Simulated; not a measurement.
# Property card for SnS₂

The calculation used DFT PBE+D3(BJ), scalar-relativistic, plane waves, PAW.

Plane waves to 420 eV, a k mesh through Γ of 12×12×2 on the computed 6-atom cell and Gaussian smearing (0.02 eV); no spin polarisation.

The structure is relaxed at this level of theory with its symmetry kept, and needn't be the ground state of this composition.

```yaml
crystal:
  lattice:
    - [3.65697, 0.00000, 0.00000]
    - [-1.82848, 3.16703, 0.00000]
    - [0.00000, 0.00000, 13.20896]
  atoms:
    - { symbol: Sn, position: [0.00000, 0.00000, 0.00000] }
    - { symbol: Sn, position: [0.00000, 0.00000, 0.50000] }
    - { symbol: S, position: [0.33333, 0.66667, 0.88757] }
    - { symbol: S, position: [0.66667, 0.33333, 0.11243] }
    - { symbol: S, position: [0.33333, 0.66667, 0.61243] }
    - { symbol: S, position: [0.66667, 0.33333, 0.38757] }
```

| Quantity | Value |
| --- | --- |
| Space group | P6_3/mmc (No. 194) |
| Volume per atom | 25.50 Å³ |
| Kohn–Sham band gap | 1.30 eV, indirect from (0.198, 0.198, 0.000) to M |
| Orbital (Löwdin) character of the top 1 eV of the valence band | S 3p 95 % |
| Orbital (Löwdin) character of the lowest 1 eV of the conduction band | S 3p 55 %, Sn 5s 35 %, unprojected 6 % |
| Electron masses at the edge by direction of the standard setting (m_e; one valley, along these axes only; no spin-orbit coupling) | x: 0.26; y: 0.69; z: 0.92 |
| Hole masses at the edge by direction of the standard setting (m_e; one valley, along these axes only; no spin-orbit coupling) | x: 2.3; y: 1.8; z: 0.54 |
| Bader charge by site (e) | Sn (2 in the cell) 1.56, S (4 in the cell) -0.78 |

The cell was found from a structure generator's guess, not taken from experiment. Kohn–Sham gaps at this level usually fall short of measured ones. Löwdin shares on free-atom orbitals overweight diffuse shells in the empty bands.

Wall-clock times with 6 atoms in the input, where recorded: PBE+D3(BJ) cell relaxation, 52 s; PBE+D3(BJ) single point, 2.3 min. They ran on one thread of Intel Xeon at 2.7 GHz. Launch command: `dft run input.yaml --threads 1 --pin off --max-ram 2560MiB --backend cpu --events-out ev --progress --plain --runs-dir out`. Each time covers all that its run computed. The hosts were shared, so the times are rough. The program was a development build.
